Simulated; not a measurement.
## NbAl2F3: competing structures

Computed with DFT PBE, scalar-relativistic, plane waves, PAW. Settings: cutoff 420 eV, Γ-centred meshes spaced at most about 0.3 Å⁻¹, and about 0.25 Å⁻¹ or finer for metals (2π included), Gaussian smearing. Spin is collinear in cells that carry moments; the others ran without spin or lost their moments.

The zero of energy is the elements' standard structures at the same level (F₂ as a molecule); no fitted shifts are applied.

These are static total energies at zero pressure. Larger cells and other orderings weren't all tried, so the list isn't exhaustive. A magnetic state wasn't ruled out in cells without spin, among them R-3m, P6/mmm, P-6m2 at 14.1 Å³/atom, I4/mmm. Another magnetic order may lie lower.

Invented guesses were relaxed alike, and ends that match in structure, energy and magnetic state were merged. ΔE counts from the first row. Coordination counts F atoms around Al and Nb (those within 1.25 times the shortest such distance or 1.15 times the sum of covalent radii, 1.27 where that leaves under three; a plus sign parts nearer from farther groups; the shortest distance is added where it exceeds 1.18 times the sum of covalent radii; a slash parts the counts of unlike sites). The ends were matched against large subsets of the Crystallography Open Database and the Materials Project, so a missing match doesn't prove that a structure is unreported.

| # | reached from | type and space group | atoms | Å³/atom | coordination | ΔE (meV/atom) | gap on mesh (eV) | moments | in databases |
| --- | --- | --- | --- | --- | --- | --- | --- | --- | --- |
| 1 | Tb2AlFe3 type (R-3m) | R-3m (No. 166) | 6 | 13.6 | Nb 6, Al 3 | 0 | 0.00 | none | no match |
| 2 | CsAu3Se2 type (P-3m1) | P-3m1 (No. 164) | 6 | 17.6 | Nb 12 from 3.5 Å, Al 3 | 154 | 0.00 | parallel, 2.7 μB | no match |
| 3 | random cell | P-6m2 (No. 187) | 6 | 15.6 | Nb 3+6, Al 2/6 from 3.1 Å | 455 | 0.00 | parallel, 1.3 μB | no match |
| 4 | GdB2Ru3 type (P6/mmm) | P6/mmm (No. 191) | 6 | 13.2 | Nb 12 from 3.1 Å, Al 6 from 2.3 Å | 588 | 0.00 | none | no match |
| 5 | Ce2NiGe3 type (P-6m2) | P-6m2 (No. 187) | 6 | 14.1 | Nb 3, Al 6+3 from 2.6 Å | 680 | 0.00 | none | no match |
| 6 | random cell | I4/mmm (No. 139) | 6 | 14.8 | Nb 2, Al 4 from 2.2 Å | 860 | 0.00 | none | no match |

The lowest: Space group R-3m (No. 166), trigonal, a = 4.883 Å, c = 11.822 Å. Around Al lie 3 F at 2.08 Å and 3 Nb at 2.85 Å; Nb is surrounded by 6 F at 2.42 Å and 6 Al at 2.85 Å; F is surrounded by 2 Al at 2.08 Å, 2 Nb at 2.42 Å and 4 F at 2.44 Å. Its energy over the elements is −1.43 eV/atom. A negative formation energy is needed for stability but isn't enough: competing phases decide. An observed structure of this formula, if there is one, may be missing.

Space group R-3m:H (No. 166). a = 4.883 Å, b = 4.883 Å, c = 11.822 Å, α = 90.00°, β = 90.00°, γ = 120.00°
```json
{"atom": "Al", "site": "6c", "symmetry": "3m", "x": "0.3333", "y": "0.6667", "z": "0.3704"}
{"atom": "Nb", "site": "3a", "symmetry": "-3m", "x": "0.0000", "y": "0.0000", "z": "0.0000"}
{"atom": "F", "site": "9d", "symmetry": ".2/m", "x": "0.8333", "y": "0.1667", "z": "0.1667"}
```

The second: Space group P-3m1 (No. 164), trigonal, a = 4.882 Å, c = 5.127 Å. Al is surrounded by 3 F at 1.82 Å and 3 Nb at 3.15 Å; Nb is surrounded by 6 Al at 3.15 Å and 12 F at 3.54 Å; F is surrounded by 2 Al at 1.82 Å, 4 F at 2.44 Å and 4 Nb at 3.54 Å. Counting F atoms around Al and Nb, the first has Nb 6, Al 3 and the second has Nb 12 from 3.5 Å, Al 3. Cells relaxed within their symmetry can be saddle points.

```cif
data_structure
_symmetry_space_group_name_H-M 'P 1'
_symmetry_Int_Tables_number 1
_cell_length_a 4.8822
_cell_length_b 4.8822
_cell_length_c 5.1266
_cell_angle_alpha 90.000
_cell_angle_beta 90.000
_cell_angle_gamma 120.000
_cell_volume 105.82
loop_
_atom_site_label
_atom_site_type_symbol
_atom_site_fract_x
_atom_site_fract_y
_atom_site_fract_z
_atom_site_occupancy
Al1 Al 0.66667 0.33333 0.22611 1
Al2 Al 0.33333 0.66667 0.77389 1
Nb1 Nb 0.00000 0.00000 0.50000 1
F1 F 0.50000 0.00000 0.00000 1
F2 F 0.00000 0.50000 0.00000 1
F3 F 0.50000 0.50000 0.00000 1
```

Some candidate types were left out of the draw beforehand, so a known form may be missing.
